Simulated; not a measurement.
The calculation used DFT PBE, scalar-relativistic, plane waves, PAW. Cutoff 420 eV, Γ-centred meshes of about 0.25 Å⁻¹ or finer for metals and 0.3 Å⁻¹ for insulators (2π included), Gaussian smearing. No spin polarisation.

This relaxed TaIr2PtAu3 cell comes from a structure search over trial cells.

Space group P4mm (No. 99). a = 3.919 Å, b = 3.919 Å, c = 8.163 Å, α = 90.00°, β = 90.00°, γ = 90.00°
| atom | site | symmetry | x | y | z |
| --- | --- | --- | --- | --- | --- |
| Ta | 1a | 4mm | 0.0000 | 0.0000 | 0.9264 |
| Ir | 2c | 2mm. | 0.5000 | 0.0000 | 0.1273 |
| Pt | 1b | 4mm | 0.5000 | 0.5000 | 0.3743 |
| Au | 1a | 4mm | 0.0000 | 0.0000 | 0.3973 |
| Au | 2c | 2mm. | 0.5000 | 0.0000 | 0.6656 |

**Question.** Is this structure dynamically stable?

**Answer.** As far as tested, yes. The phonons on a 2×2×1 q mesh of the computed 7-atom cell show no imaginary mode. (Phonon run: 8×8×4 k mesh, Gaussian smearing of 0.10 eV.) After random moves of the atoms it relaxes back. The optical modes at Γ run from 48 to 196 cm⁻¹, and the highest mode on the mesh lies at 207 cm⁻¹. Around Ta lie 4 Ir at 2.55 Å and 4 Au at 2.89 Å; Ir has 2 Ta at 2.55 Å, 4 Ir at 2.77 Å, 2 Pt at 2.81 Å and 2 Au at 2.95 Å; around Pt lie 4 Au at 2.78 Å, 4 Ir at 2.81 Å and 4 Au at 3.08 Å; Au on a site of symmetry 4mm is surrounded by 4 Pt at 2.78 Å, 4 Au at 2.94 Å and 4 Ir at 2.95 Å; 1 more site not described.

These runs have no spin–orbit coupling, which can matter for Au, Ir, Pt and Ta. Phonons of metals hang on the k mesh and the smearing.

Wall time of the runs, where recorded: PBE cell relaxation (7 atoms), 5.9 min on one thread; PBE phonon run, 25 min on 3 threads. They ran on Arm Neoverse V1. Launch command of the longer: `dft run input.yaml --threads 3 --pin off --max-ram 7680MiB --backend cpu --events-out ev --progress --plain --runs-dir out`. Each time covers all that its run computed. The hosts were shared with other jobs. The program was a development build.
